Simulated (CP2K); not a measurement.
# Cd2TeSe at PBE/DZVP: moving one setting at a time

Which settings matter? One reference run, then one change at a time; some changes are unwise on purpose.

Program: CP2K 2026.2. Level of theory: PBE/DZVP, atoms fixed, no spin polarisation. These are calculated values, not measurements.

## 1. The starting structure

The structure is trigonal, space group P3m1 (No. 156). The conventional cell has a = 4.489 Å, b = 4.489 Å, c = 7.341 Å, α = 90.00°, β = 90.00°, γ = 120.00°. Se (site symmetry 3m) is surrounded by 4 Cd at 2.66 to 2.71 Å. Te (site symmetry 3m) is surrounded by 4 Cd at 2.80 to 2.84 Å. Cd (site symmetry 3m) is surrounded by 1 Se at 2.66 Å and 3 Te at 2.80 Å. Cd (site symmetry 3m) has 3 Se at 2.71 Å and 1 Te at 2.84 Å as nearest neighbours.

Structure file:

```cif
data_structure
_symmetry_space_group_name_H-M 'P3m1'
_symmetry_Int_Tables_number 156
_cell_length_a 4.4890
_cell_length_b 4.4890
_cell_length_c 7.3411
_cell_angle_alpha 90.000
_cell_angle_beta 90.000
_cell_angle_gamma 120.000
_cell_volume 128.11
loop_
_atom_site_label
_atom_site_type_symbol
_atom_site_symmetry_multiplicity
_atom_site_Wyckoff_symbol
_atom_site_fract_x
_atom_site_fract_y
_atom_site_fract_z
_atom_site_occupancy
Se1 Se 1 c 0.66667 0.33333 0.00298 1
Te1 Te 1 b 0.33333 0.66667 0.49673 1
Cd1 Cd 1 c 0.66667 0.33333 0.64099 1
Cd2 Cd 1 b 0.33333 0.66667 0.10930 1
```

The structure type (ordered alloy on wurtzite lattice) is imposed and need not be the compound's stable one.

## 2. The reference run

A small atomic basis brings errors of its own in gap and pressure, and the grid adds noise to the pressure.

File run.inp:

```
&GLOBAL
 PROJECT run
 RUN_TYPE ENERGY_FORCE
 PRINT_LEVEL LOW
&END GLOBAL
&FORCE_EVAL
 METHOD QS
 STRESS_TENSOR ANALYTICAL
 &DFT
  BASIS_SET_FILE_NAME BASIS_MOLOPT
  POTENTIAL_FILE_NAME GTH_POTENTIALS
  &QS
   EXTRAPOLATION USE_GUESS
  &END QS
  &MGRID
   CUTOFF 350
   REL_CUTOFF 50
  &END MGRID
  &XC
   &XC_FUNCTIONAL PBE
   &END XC_FUNCTIONAL
  &END XC
  &KPOINTS
   SCHEME MONKHORST-PACK 5 5 3
   SYMMETRY F
   FULL_GRID F
  &END KPOINTS
  &SCF
   ADDED_MOS 10
   EPS_SCF 1e-6
   MAX_SCF 80
   &DIAGONALIZATION
   &END DIAGONALIZATION
   &MIXING
    METHOD BROYDEN_MIXING
    ALPHA 0.3
   &END MIXING
   &SMEAR
    METHOD FERMI_DIRAC
    ELECTRONIC_TEMPERATURE [K] 232
   &END SMEAR
   &PRINT
    &ITERATION_INFO
    &END ITERATION_INFO
   &END PRINT
  &END SCF
  &PRINT
   &BAND_STRUCTURE
    FILE_NAME bands.bs
    ADDED_MOS 6
    &KPOINT_SET
     UNITS B_VECTOR
     SPECIAL_POINT 0.00000000 0.00000000 0.00000000
     NPOINTS 0
    &END KPOINT_SET
    &KPOINT_SET
     UNITS B_VECTOR
     SPECIAL_POINT 0.50000000 0.00000000 0.00000000
     NPOINTS 0
    &END KPOINT_SET
    &KPOINT_SET
     UNITS B_VECTOR
     SPECIAL_POINT 0.33333333 0.33333333 0.00000000
     NPOINTS 0
    &END KPOINT_SET
    &KPOINT_SET
     UNITS B_VECTOR
     SPECIAL_POINT 0.00000000 0.00000000 0.50000000
     NPOINTS 0
    &END KPOINT_SET
    &KPOINT_SET
     UNITS B_VECTOR
     SPECIAL_POINT 0.50000000 0.00000000 0.50000000
     NPOINTS 0
    &END KPOINT_SET
    &KPOINT_SET
     UNITS B_VECTOR
     SPECIAL_POINT 0.33333333 0.33333333 0.50000000
     NPOINTS 0
    &END KPOINT_SET
   &END BAND_STRUCTURE
  &END PRINT
 &END DFT
 &SUBSYS
  &CELL
   A 4.48896545 0.00000000 0.00000000
   B -2.24448272 3.88755811 0.00000000
   C -0.00000000 -0.00000000 7.34108878
  &END CELL
  &COORD
   SCALED
   Se 0.66666667 0.33333333 0.00298404
   Te 0.33333333 0.66666667 0.49673013
   Cd 0.66666667 0.33333333 0.64098741
   Cd 0.33333333 0.66666667 0.10929842
  &END COORD
  &KIND Se
   BASIS_SET DZVP-MOLOPT-SR-GTH
   POTENTIAL GTH-PBE
  &END KIND
  &KIND Te
   BASIS_SET DZVP-MOLOPT-SR-GTH
   POTENTIAL GTH-PBE
  &END KIND
  &KIND Cd
   BASIS_SET DZVP-MOLOPT-SR-GTH
   POTENTIAL GTH-PBE
  &END KIND
 &END SUBSYS
 &PRINT
  &STRESS_TENSOR
  &END STRESS_TENSOR
  &FORCES
  &END FORCES
 &END PRINT
&END FORCE_EVAL
```

The run is started by

```
$ cp2k.psmp -i run.inp
```

The log of the run, cut to the lines that bear on the results:

```text
[...]
 CP2K| version string:                                       CP2K version 2026.2
[...]
                             - Atoms:                                          4
[...]
                             - Spherical basis functions:                     76
[...]
 Number of electrons:                                                         36
[...]
     1 NoMix/Diag. 0.30E+00    0.5     1.58983287      -109.9264405464 -1.10E+02
[...]
    13 Broy./Diag. 0.30E+00    0.7     0.00000054      -109.8028727974  5.80E-06
  *** SCF run converged in    13 steps ***
[...]
  Overlap energy of the core charge distribution:               0.00000000209022
  Self energy of the core charge distribution:               -185.28925146544449
  Core Hamiltonian energy:                                     56.30632422659924
  Hartree energy:                                              36.33876663853771
  Exchange-correlation energy:                                -17.15871059711996
  Electronic entropic energy:                                  -0.00000160215180
  Fermi energy:                                                 0.11530851806787
  Total energy:                                              -109.80287279744658
  Total energy (extrapolated to T->0):                       -109.80287199637068
[...]
 ENERGY| Total FORCE_EVAL ( QS ) energy [hartree]           -109.802870006440401
 FORCES| Atomic forces [hartree/bohr]
 FORCES|   Atom     x               y               z               |f|
 FORCES|      1  6.53020607E-09  8.32532704E-09  3.62404294E-04   3.62404294E-04
 FORCES|      2 -4.91758820E-08  2.59003965E-08 -8.01100053E-04   8.01100055E-04
 FORCES|      3  1.12251961E-08 -6.74406315E-09  2.78225814E-04   2.78225815E-04
 FORCES|      4 -5.71700115E-11 -9.24934474E-09  3.13555666E-04   3.13555666E-04
 FORCES| Sum    -3.14776498E-08  1.82323156E-08  1.53085722E-04
 FORCES| Total atomic force                                       1.53085726E-04
 STRESS| Analytical stress tensor [bar]
 STRESS|                        x                   y                   z
 STRESS|      x        1.88315992524E+04   2.44848377274E-02   2.15316049615E-02
 STRESS|      y        2.44848377274E-02   1.88316751908E+04  -1.86247305064E-02
 STRESS|      z        2.15316049615E-02  -1.86247305064E-02   1.89259072762E+04
 STRESS| 1/3 Trace                                             1.88630605732E+04
 STRESS| Determinant                                           6.71170510428E+12
[...]
```

Wall time 12 s (2 threads of Arm Neoverse V2, shared host); peak memory 0.34 GiB.

Gap 0.22 eV; pressure 1.9 GPa.

## 3. Change: CUTOFF = 200

Edit run.inp of step 2 so:

```diff
@@ -15,3 +15,3 @@
   &MGRID
-   CUTOFF 350
+   CUTOFF 200
    REL_CUTOFF 50
```

The run is started by

```
$ cp2k.psmp -i run.inp
```

The log of the run, cut to the lines that bear on the results:

```text
[...]
 CP2K| version string:                                       CP2K version 2026.2
[...]
                             - Atoms:                                          4
[...]
                             - Spherical basis functions:                     76
[...]
 Number of electrons:                                                         36
[...]
     1 NoMix/Diag. 0.30E+00    0.5     1.58979306      -109.9263327341 -1.10E+02
[...]
    13 Broy./Diag. 0.30E+00    0.8     0.00000054      -109.8027637188  5.78E-06
  *** SCF run converged in    13 steps ***
[...]
  Overlap energy of the core charge distribution:               0.00000000209022
  Self energy of the core charge distribution:               -185.28925146544449
  Core Hamiltonian energy:                                     56.30627436716811
  Hartree energy:                                              36.33880946836767
  Exchange-correlation energy:                                -17.15859449017415
  Electronic entropic energy:                                  -0.00000160080188
  Fermi energy:                                                 0.11530912953021
  Total energy:                                              -109.80276371875210
  Total energy (extrapolated to T->0):                       -109.80276291835116
[...]
 ENERGY| Total FORCE_EVAL ( QS ) energy [hartree]           -109.802760856466264
 FORCES| Atomic forces [hartree/bohr]
 FORCES|   Atom     x               y               z               |f|
 FORCES|      1  4.74411077E-07 -2.61808268E-07  3.44182714E-04   3.44183141E-04
 FORCES|      2 -3.66989962E-07  2.09384416E-07 -7.99320641E-04   7.99320753E-04
 FORCES|      3 -9.89616264E-06  5.71328918E-06  5.01150090E-04   5.01280349E-04
 FORCES|      4  9.84967155E-06 -5.69576827E-06  2.71041749E-04   2.71280460E-04
 FORCES| Sum     6.09300256E-08 -3.49029408E-08  3.17053913E-04
 FORCES| Total atomic force                                       3.17053920E-04
[...]
```

It took 12 s on 2 threads of Arm Neoverse V2, shared host; peak memory 0.26 GiB.

Against the reference run the gap moves by 0.00 eV and the energy by +0.7 meV/atom.

## 4. Change: XC_FUNCTIONAL = PADE

Edit run.inp of step 3 so:

```diff
@@ -15,3 +15,3 @@
   &MGRID
-   CUTOFF 200
+   CUTOFF 350
    REL_CUTOFF 50
@@ -19,3 +19,3 @@
   &XC
-   &XC_FUNCTIONAL PBE
+   &XC_FUNCTIONAL PADE
    &END XC_FUNCTIONAL
```

The run is started by

```
$ cp2k.psmp -i run.inp
```

The log of the run, cut to the lines that bear on the results:

```text
[...]
 CP2K| version string:                                       CP2K version 2026.2
[...]
                             - Atoms:                                          4
[...]
                             - Spherical basis functions:                     76
[...]
 Number of electrons:                                                         36
[...]
     1 NoMix/Diag. 0.30E+00    0.5     1.52920596      -109.6573641879 -1.10E+02
[...]
    13 Broy./Diag. 0.30E+00    0.7     0.00000055      -109.5269178381  1.52E-07
  *** SCF run converged in    13 steps ***
[...]
  Overlap energy of the core charge distribution:               0.00000000209022
  Self energy of the core charge distribution:               -185.28925146544449
  Core Hamiltonian energy:                                     55.93537543930254
  Hartree energy:                                              36.63703004236659
  Exchange-correlation energy:                                -16.81003570944746
  Electronic entropic energy:                                  -0.00003614682745
  Fermi energy:                                                 0.10705493150410
  Total energy:                                              -109.52691783813341
  Total energy (extrapolated to T->0):                       -109.52689976471969
[...]
 ENERGY| Total FORCE_EVAL ( QS ) energy [hartree]           -109.526919189998509
 FORCES| Atomic forces [hartree/bohr]
 FORCES|   Atom     x               y               z               |f|
 FORCES|      1  5.49453939E-09  1.07632443E-08 -3.54145760E-04   3.54145760E-04
 FORCES|      2 -4.53448183E-08  2.24651253E-08 -1.63224954E-04   1.63224962E-04
 FORCES|      3  1.38314532E-08 -5.64457020E-09  1.09589524E-03   1.09589524E-03
 FORCES|      4 -5.39402594E-10 -1.22465761E-08 -5.88736612E-04   5.88736613E-04
 FORCES| Sum    -2.65582283E-08  1.53372234E-08 -1.02120846E-05
 FORCES| Total atomic force                                       1.02121307E-05
[...]
```

Run time: 11 s. Hardware: 2 threads of Arm Neoverse V2, shared host; peak memory 0.34 GiB.

Totals of another method or basis aren't compared here.

## 5. Change: XC_FUNCTIONAL = OLYP

Edit run.inp of step 4 so:

```diff
@@ -19,3 +19,3 @@
   &XC
-   &XC_FUNCTIONAL PADE
+   &XC_FUNCTIONAL OLYP
    &END XC_FUNCTIONAL
```

The run is started by

```
$ cp2k.psmp -i run.inp
```

The log of the run, cut to the lines that bear on the results:

```text
[...]
 CP2K| version string:                                       CP2K version 2026.2
[...]
                             - Atoms:                                          4
[...]
                             - Spherical basis functions:                     76
[...]
 Number of electrons:                                                         36
[...]
     1 NoMix/Diag. 0.30E+00    0.5     1.63977389      -109.9330336324 -1.10E+02
[...]
    16 Broy./Diag. 0.30E+00    0.7     0.00000023      -109.8165176118  3.63E-06
  *** SCF run converged in    16 steps ***
[...]
  Overlap energy of the core charge distribution:               0.00000000209022
  Self energy of the core charge distribution:               -185.28925146544449
  Core Hamiltonian energy:                                     56.61555887740322
  Hartree energy:                                              36.10366760161340
  Exchange-correlation energy:                                -17.24649262662271
  Electronic entropic energy:                                  -0.00000000084140
  Fermi energy:                                                 0.12890084898882
  Total energy:                                              -109.81651761180176
  Total energy (extrapolated to T->0):                       -109.81651761138106
[...]
 ENERGY| Total FORCE_EVAL ( QS ) energy [hartree]           -109.816520060895257
 FORCES| Atomic forces [hartree/bohr]
 FORCES|   Atom     x               y               z               |f|
 FORCES|      1  1.55843972E-08  2.02499696E-09 -1.70863460E-04   1.70863461E-04
 FORCES|      2 -7.23963284E-08  3.93131530E-08 -2.76759659E-04   2.76759671E-04
 FORCES|      3  1.94989349E-08 -1.17946877E-08 -1.04845728E-05   1.04845976E-05
 FORCES|      4 -3.68307935E-09 -5.29374561E-09  8.85504800E-04   8.85504800E-04
 FORCES| Sum    -4.09960757E-08  2.42497167E-08  4.27397107E-04
 FORCES| Total atomic force                                       4.27397110E-04
[...]
```

Run time: 14 s. Hardware: 2 threads of Arm Neoverse V2, shared host; peak memory 0.35 GiB.

Totals of another method or basis aren't compared here.

## 6. Change: ELECTRONIC_TEMPERATURE = 50

Edit run.inp of step 5 so:

```diff
@@ -19,3 +19,3 @@
   &XC
-   &XC_FUNCTIONAL OLYP
+   &XC_FUNCTIONAL PBE
    &END XC_FUNCTIONAL
@@ -39,3 +39,3 @@
     METHOD FERMI_DIRAC
-    ELECTRONIC_TEMPERATURE [K] 232
+    ELECTRONIC_TEMPERATURE [K] 50
    &END SMEAR
```

The run is started by

```
$ cp2k.psmp -i run.inp
```

The log of the run, cut to the lines that bear on the results:

```text
[...]
 CP2K| version string:                                       CP2K version 2026.2
[...]
                             - Atoms:                                          4
[...]
                             - Spherical basis functions:                     76
[...]
 Number of electrons:                                                         36
[...]
     1 NoMix/Diag. 0.30E+00    0.5     1.58983287      -109.9264405464 -1.10E+02
[...]
    13 Broy./Diag. 0.30E+00    0.7     0.00000085      -109.8028736559  4.11E-06
  *** SCF run converged in    13 steps ***
[...]
  Overlap energy of the core charge distribution:               0.00000000209022
  Self energy of the core charge distribution:               -185.28925146544449
  Core Hamiltonian energy:                                     56.30635007458052
  Hartree energy:                                              36.33875013190702
  Exchange-correlation energy:                                -17.15872239898932
  Electronic entropic energy:                                  -0.00000000000001
  Fermi energy:                                                 0.11491656784187
  Total energy:                                              -109.80287365585609
  Total energy (extrapolated to T->0):                       -109.80287365585609
[...]
 ENERGY| Total FORCE_EVAL ( QS ) energy [hartree]           -109.802869755389892
 FORCES| Atomic forces [hartree/bohr]
 FORCES|   Atom     x               y               z               |f|
 FORCES|      1  6.52581394E-09  8.32747542E-09  3.62512669E-04   3.62512669E-04
 FORCES|      2 -4.91789940E-08  2.59155642E-08 -8.00822310E-04   8.00822312E-04
 FORCES|      3  1.12470733E-08 -6.77190815E-09  2.72187871E-04   2.72187872E-04
 FORCES|      4 -5.76450519E-11 -9.24683978E-09  3.19207792E-04   3.19207792E-04
 FORCES| Sum    -3.14637518E-08  1.82242917E-08  1.53086023E-04
 FORCES| Total atomic force                                       1.53086027E-04
[...]
```

Wall time 12 s (2 threads of Arm Neoverse V2, shared host); peak memory 0.34 GiB.

Against the reference run the gap moves by 0.00 eV and the energy by 0.0 meV/atom.

## 7. Change: CUTOFF = 1000

Edit run.inp of step 6 so:

```diff
@@ -15,3 +15,3 @@
   &MGRID
-   CUTOFF 350
+   CUTOFF 1000
    REL_CUTOFF 50
@@ -39,3 +39,3 @@
     METHOD FERMI_DIRAC
-    ELECTRONIC_TEMPERATURE [K] 50
+    ELECTRONIC_TEMPERATURE [K] 232
    &END SMEAR
```

The run is started by

```
$ cp2k.psmp -i run.inp
```

The log of the run, cut to the lines that bear on the results:

```text
[...]
 CP2K| version string:                                       CP2K version 2026.2
[...]
                             - Atoms:                                          4
[...]
                             - Spherical basis functions:                     76
[...]
 Number of electrons:                                                         36
[...]
     1 NoMix/Diag. 0.30E+00    0.9     1.58980133      -109.9264460384 -1.10E+02
[...]
    13 Broy./Diag. 0.30E+00    1.2     0.00000054      -109.8028781763  5.79E-06
  *** SCF run converged in    13 steps ***
[...]
  Overlap energy of the core charge distribution:               0.00000000209022
  Self energy of the core charge distribution:               -185.28925146544449
  Core Hamiltonian energy:                                     56.30632223209818
  Hartree energy:                                              36.33876938182958
  Exchange-correlation energy:                                -17.15871672465175
  Electronic entropic energy:                                  -0.00000160227450
  Fermi energy:                                                 0.11530844748436
  Total energy:                                              -109.80287817631012
  Total energy (extrapolated to T->0):                       -109.80287737517287
[...]
 ENERGY| Total FORCE_EVAL ( QS ) energy [hartree]           -109.802875337413653
 FORCES| Atomic forces [hartree/bohr]
 FORCES|   Atom     x               y               z               |f|
 FORCES|      1 -3.79861747E-09  1.42928758E-08  3.61301775E-04   3.61301775E-04
 FORCES|      2  3.65332625E-09 -4.60387646E-09 -7.98893262E-04   7.98893262E-04
 FORCES|      3 -4.15448180E-09  2.13509732E-09  1.96912246E-04   1.96912246E-04
 FORCES|      4  3.42782275E-09 -1.13176919E-08  2.38968036E-04   2.38968036E-04
 FORCES| Sum    -8.71950270E-10  5.06404778E-10 -1.71120536E-06
 FORCES| Total atomic force                                       1.71120566E-06
[...]
```

Run time: 19 s. Hardware: 2 threads of Arm Neoverse V2, shared host; peak memory 0.82 GiB.

Against the reference run the gap moves by 0.00 eV and the energy by 0.0 meV/atom.

## 8. Change: BASIS_SET = TZVP-MOLOPT-SR-GTH

Edit run.inp of step 7 so:

```diff
@@ -15,3 +15,3 @@
   &MGRID
-   CUTOFF 1000
+   CUTOFF 350
    REL_CUTOFF 50
@@ -97,3 +97,3 @@
   &KIND Se
-   BASIS_SET DZVP-MOLOPT-SR-GTH
+   BASIS_SET TZVP-MOLOPT-SR-GTH
    POTENTIAL GTH-PBE
@@ -101,3 +101,3 @@
   &KIND Te
-   BASIS_SET DZVP-MOLOPT-SR-GTH
+   BASIS_SET TZVP-MOLOPT-SR-GTH
    POTENTIAL GTH-PBE
@@ -105,3 +105,3 @@
   &KIND Cd
-   BASIS_SET DZVP-MOLOPT-SR-GTH
+   BASIS_SET TZVP-MOLOPT-SR-GTH
    POTENTIAL GTH-PBE
```

The run is started by

```
$ cp2k.psmp -i run.inp
```

The log of the run:

```text
[... start of the log left out ...]
 * /| |                                                                        *
 *******************************************************************************

 ===== Routine Calling Stack =====

            3 read_qs_kind
            2 create_qs_kind_set
            1 CP2K

Program received signal SIGABRT: Process abort signal.

Backtrace for this error:
#0  0x544697e2f957 in ???
#1  0x5446b86e4cac in __pthread_kill_implementation
#2  0x5446b868bfb7 in raise
#3  0x5446b8675d37 in abort
#4  0x544698502d83 in ???
#5  0x544698504297 in ???
#6  0x54469845551b in ???
#7  0x54469813c01b in ???
#8  0x544698144daf in ???
#9  0x544698217903 in ???
#10  0x5446980d3803 in ???
#11  0x544697ed546f in ???
#12  0x5446987b6783 in ???
#13  0x5446987b9d0b in ???
#14  0x544697ed0db3 in ???
#15  0x544697ecef13 in ???
#16  0x5446b8676573 in __libc_start_call_main
#17  0x5446b8676657 in __libc_start_main_impl
#18  0x544697ecf06f in ???
#19  0xffffffffffffffff in ???
```

Run time: 0.22 s. Hardware: 2 threads of Arm Neoverse V2, shared host; peak memory 0.13 GiB.

The program refused the job.

## 9. Results

| change | ends | gap (eV) | energy (meV/atom) | pressure (GPa) | time |
| --- | --- | --- | --- | --- | --- |
| none | converged | 0.22 | 0 | 1.9 | 12 s |
| CUTOFF = 200 | converged | 0.00 | +0.7 | 0.0 | 12 s |
| XC_FUNCTIONAL = PADE | converged | -0.22 | – | -2.8 | 11 s |
| XC_FUNCTIONAL = OLYP | converged | +0.34 | – | +1.2 | 14 s |
| ELECTRONIC_TEMPERATURE = 50 | converged | 0.00 | 0.0 | 0.0 | 12 s |
| CUTOFF = 1000 | converged | 0.00 | 0.0 | 0.0 | 19 s |
| BASIS_SET = TZVP-MOLOPT-SR-GTH | refused | – | – | – | 0.22 s |

The first row holds values, the others changes from it. Keys are the program's: temperature in eV (tblite) or K (CP2K), cutoffs in Ry, CUTOFP in Å. Among the numerical settings, CUTOFF = 200 moves the energy most (+0.7 meV/atom). 1 of the 6 changes gave no result. The changed runs test settings; they are no properties of the crystal.
